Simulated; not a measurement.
Computed with an electronic-structure code, DFT PBE, scalar-relativistic, plane waves, PAW. All cells share a 420 eV cutoff and Γ-centred k meshes spaced about 0.3 Å⁻¹ or finer (0.25 for metals, 2π included). No spin polarisation.

Relaxed structures of Mg2O, with energies over the first row. Coordination counts O atoms around Mg (those within 1.25 times the shortest such distance or 1.15 times the sum of covalent radii; a plus sign parts nearer from farther groups; the shortest distance is added where it is long for a bond; a slash parts the counts of unlike sites).

```
#                              form                sites  V (Å³/atom)           coordination  ΔE (meV/atom)
1                             P-3m1  Mg 1a, 2d, 1b; O 2d         13.8  Mg 3/6/6+6 from 4.2 Å              0
2                            P4/nmm      Mg 2c, 2c; O 2c         13.7                 Mg 1/5             49
3  anti-cadmium chloride type, R-3m          Mg 6c; O 3a         13.7                   Mg 3             87
4                             P-4m2          Mg 2g; O 1c         16.5                   Mg 2            151
```

A further structure, relaxed alike:

```yaml
crystal:
  lattice:
    - [3.09491, 0.00000, 0.00000]
    - [-1.54745, 2.68027, 0.00000]
    - [0.00000, 0.00000, 5.01243]
  atoms:
    - { symbol: Mg, position: [0.33333, 0.66667, 0.24724] }
    - { symbol: Mg, position: [0.66667, 0.33333, 0.75276] }
    - { symbol: O, position: [0.00000, 0.00000, 0.00000] }
```

**Question.** Place it among the others.

**Answer.** It falls between rows 2 and 3, 72 meV/atom above row 1, with space group P-3m1 (No. 164) and 13.9 Å³/atom; it is of the anti-cadmium iodide type. Counting O atoms around Mg, this cell has Mg 3 and row 1 has Mg 3/6/6+6 from 4.2 Å. Around Mg lie 3 O at 2.17 Å and 12 Mg at 3.06–3.10 Å; O is surrounded by 6 Mg at 2.17 Å.

For metals, differences of a few meV/atom aren't resolved. Trial moments fell under 0.15 μB along the way in P-3m1, P4/nmm, R-3m and P-4m2; another start might hold them. With atoms moved at random, row 1 came back. Row 2, row 3, row 4 and the further cell had no clear such test and can be saddle points.

Wall-clock times, where recorded: PBE single point (10 runs, 3 to 6 atoms), 8.8 to 21 s each on one thread; PBE cell relaxation (5 runs, 3 to 6 atoms), 53 s to 2.3 min each on one thread; PBE phonon run, 14 min on 3 threads. They ran on Intel Xeon at 2.5 GHz (Skylake/Cascade Lake). Launch command of the longest: `dft run input.yaml --threads 3 --pin off --max-ram 7680MiB --backend cpu --events-out ev --progress --plain --runs-dir out`. This isn't a like-for-like benchmark. The hosts were shared, so the times are rough. The program was a development build.
